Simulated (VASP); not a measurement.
The system is CaZn2Sb2.

```
CELL_PARAMETERS angstrom
2.18945 3.79223 0.00000
-2.18945 3.79223 0.00000
0.00000 0.00000 7.41310
ATOMIC_POSITIONS crystal
Zn 0.33330 0.33340 0.63180
Zn 0.66670 0.66660 0.36820
Sb 0.33330 0.33340 0.26060
Sb 0.66670 0.66660 0.73940
Ca 0.00000 0.00000 0.00000
```

The cell was built by a generator and needn't be a form met in nature.

```yaml
Program: VASP 6.6.1
Task: relaxation of cell and atoms
Functional: PBE
Potentials_or_basis: VASP PAW PBE potentials, release 64 (Zn, Sb, Ca_sv)
Cutoff: 600 eV
k_mesh: 7 × 7 × 4
Occupations: methfessel-paxton, width 0.0153 eV
Spin: no spin polarisation
```

At the start: pressure 3.7 GPa; volume 24.62 Å³/atom.

**Question.** Where does the relaxation end?

**Answer.** Over 8 steps the energy falls by 20.0 meV/atom and the volume is 26.17 Å³/atom (+6.3 %); space group P-3m1 (No. 164, to 0.05 Å).

Step by step:
```
step  energy change (eV)  largest force (eV/Å)  pressure (GPa)  volume (Å³)
   1              0.0000                0.3531            3.67       123.10
   2             -0.0926                0.0196           -0.77       133.43
   3             -0.0973                0.0511           -0.06       131.43
   4             -0.0973                0.0459           -0.13       131.60
   5             -0.0986                0.0431           -0.15       131.47
   6             -0.0995                0.0400           -0.05       131.20
   7             -0.0996                0.0413           -0.08       131.22
   8             -0.1000                0.0224            0.03       130.86
```

Final structure:
```
CELL_PARAMETERS angstrom
2.24904 3.89544 0.00000
-2.24901 3.89543 0.00004
-0.00007 0.00004 7.46826
ATOMIC_POSITIONS crystal
Zn 0.33333 0.33334 0.63254
Zn 0.66667 0.66666 0.36746
Sb 0.33334 0.33332 0.25732
Sb 0.66666 0.66667 0.74268
Ca 0.00000 0.00000 0.00000
```

Time and hardware: the PBE cell relaxation behind this (5 atoms in its input) took 16 min (wall time) on one MPI rank of Intel Xeon 6975P-C (Granite Rapids). Launch command: `mpirun -np 1 vasp_std > vasp.out`. The host was shared, so the time is rough.
